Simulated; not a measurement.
Method: DFT PBE, scalar-relativistic, plane waves, PAW. Settings: cutoff 420 eV, Γ-centred meshes spaced at most about 0.3 Å⁻¹, and about 0.25 Å⁻¹ or finer for metals (2π included), Gaussian smearing. Cells run with spin keep no moment; the others have no spin polarisation.

Temperature and zero-point effects are left out.

Question: Order these relaxed structures of PdPtS3 by energy, lowest first, with the energy over the lowest of them.
A.

```cif
data_structure
_symmetry_space_group_name_H-M 'P-6m2'
_symmetry_Int_Tables_number 187
_cell_length_a 3.8737
_cell_length_b 3.8737
_cell_length_c 8.6309
_cell_angle_alpha 90.000
_cell_angle_beta 90.000
_cell_angle_gamma 120.000
_cell_volume 112.16
loop_
_atom_site_label
_atom_site_type_symbol
_atom_site_symmetry_multiplicity
_atom_site_Wyckoff_symbol
_atom_site_fract_x
_atom_site_fract_y
_atom_site_fract_z
_atom_site_occupancy
Pd1 Pd 1 b 0.00000 0.00000 0.50000 1
Pt1 Pt 1 c 0.33333 0.66667 0.00000 1
S1 S 2 i 0.66667 0.33333 0.87462 1
S2 S 1 d 0.33333 0.66667 0.50000 1
```

B.

```cif
data_structure
_symmetry_space_group_name_H-M 'Pm-3m'
_symmetry_Int_Tables_number 221
_cell_length_a 4.6984
_cell_length_b 4.6984
_cell_length_c 4.6984
_cell_angle_alpha 90.000
_cell_angle_beta 90.000
_cell_angle_gamma 90.000
_cell_volume 103.72
loop_
_atom_site_label
_atom_site_type_symbol
_atom_site_symmetry_multiplicity
_atom_site_Wyckoff_symbol
_atom_site_fract_x
_atom_site_fract_y
_atom_site_fract_z
_atom_site_occupancy
Pd1 Pd 1 a 0.00000 0.00000 0.00000 1
Pt1 Pt 1 b 0.50000 0.50000 0.50000 1
S1 S 3 c 0.50000 0.00000 0.50000 1
```

Answer: A (0 meV/atom), B (591 meV/atom). Forms: A P-6m2; B cubic perovskite type, Pm-3m. Counting S atoms around Pd and Pt (those within 1.25 times the shortest such distance or 1.15 times the sum of covalent radii; the shortest distance is added where it is long for a bond): A has Pd 3, Pt 6; B has Pd 12 from 3.3 Å, Pt 6. A holds S–S pairs (shortest 2.16 Å); in B the shortest S–S distance is 3.32 Å. Both come from invented guesses. The lowest form computed isn't among them: it has space group P-6m2 (No. 187), 23.5 Å³/atom and lies 95 meV/atom below the best shown. Even the lowest of the cells shown lies +0.21 eV/atom against the elements.

No dispersion correction is applied, so the spacing and binding between layers, chains or molecules are poorly described (P-6m2), and this can change margins and order among such cells. These runs have no spin–orbit coupling, which can matter for Pt. Cells relaxed within their symmetry can be saddle points. Some structure types and database cells were kept out of the candidates from the start, so a known form may be missing.
